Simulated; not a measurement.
Ca2TeSe, ordered on the rocksalt lattice (P4/mmm) with 4 atoms a cell, relaxed with r2SCAN: 8 runs in a PAW code, each a construction of maximally localised Wannier functions. Space group P4/mmm (No. 123), tetragonal; a = 4.367 Å, c = 6.175 Å in the conventional setting, 29.44 Å³ an atom. Around Se lie 6 Ca at 3.09 Å; around Ca lie 2 Se at 3.09 Å and 4 Te at 3.09 Å; around Te lie 6 Ca at 3.09 Å; around Ca lie 2 Te at 3.09 Å and 4 Se at 3.09 Å. Note: simulated data, non-magnetic, for a generated structure that need not be the stable one.

```xyz
4
Lattice="4.3668 0.0000 0.0000 0.0000 4.3668 0.0000 0.0000 0.0000 6.1749" Properties=species:S:1:pos:R:3 pbc="T T T"
Se    0.0000    0.0000    0.0000
Ca    0.0000    0.0000    3.0874
Te    2.1834    2.1834    3.0874
Ca    2.1834    2.1834    0.0000
```

Windows count from the top of the filled bands; a dash means that no such window was set (without an outer window there is no disentanglement). Rows marked drawn have settings drawn at random (some not listed).

```tsv
functional	SCF mesh	trial orbitals	functions	mesh	window (eV)	frozen (eV)	settings	Ω total (Å²)	Ω invariant (Å²)	largest spread (Å²)	least projectability	interpolation miss of the model's filled bands (eV, to the nearest computed level)
PBE	4×4×4	Se s, Se p, Te s, Te p	8	4×4×4	–	–	chosen	16.62	13.90	2.25	0.91	0.103
PBE	4×4×4	Se s, Se p, Te s, Te p	8	4×4×2	–	–	chosen	15.90	13.20	2.20	0.91	0.190
PBE	4×4×4	Se s, Se p, Te s, Te p	8	6×6×4	–	–	chosen	17.20	14.47	2.34	0.91	0.029
r2SCAN	4×4×4	Se s, Se p, Te s, Te p	8	4×4×4	–	–	chosen	16.00	13.27	2.18	0.92	0.084
r2SCAN	4×4×4	Se p, Te p	6	4×4×4	–	–	chosen	15.73	15.64	2.89	0.91	0.082
HSE06	4×4×4	Se s, Se p, Te s, Te p	8	4×4×4	–	–	chosen	15.95	13.21	2.17	0.92	–
PBE	4×4×4	Se p, Te p, Te s	7	4×4×4	–	–	drawn	16.61	15.01	2.56	0.90	0.100
```

Problem. Estimate from these rows what the further settings give.

| functional | SCF mesh | trial orbitals | functions | mesh | window (eV) | frozen (eV) | settings |
| --- | --- | --- | --- | --- | --- | --- | --- |
| PBE | 4×4×4 | Se p, Te p | 6 | 4×4×4 | – | – | chosen |

Solution.
```csv
functional,SCF mesh,trial orbitals,functions,mesh,window (eV),frozen (eV),settings,Ω total (Å²),Ω invariant (Å²),largest spread (Å²),least projectability,"interpolation miss of the model's filled bands (eV, to the nearest computed level)"
PBE,4×4×4,"Se p, Te p",6,4×4×4,–,–,chosen,16.32,16.22,3.00,0.91,0.101
```

A dash in the last column means that the miss wasn't evaluated.

For Se s, Se p, Te s, Te p with PBE the spread goes 15.90 Å² (4×4×2), 16.62 Å² (4×4×4), 17.20 Å² (6×6×4): finite differences on a coarse mesh understate it.

Spin-orbit coupling is left out, which matters wherever the heavy atoms make up the band edges.

Time and hardware: 8 timed runs behind this (inputs of 4 atoms) took 4.1 s to 2.5 min of wall time each (median 5.2 s), on 4 threads of Arm Neoverse V2. Launch command: `dft run input.yaml --threads 4 --pin off --max-ram 3686MiB --backend cpu --events-out ev --progress --plain --runs-dir out`. The hosts were shared with other jobs. The program was a development build.
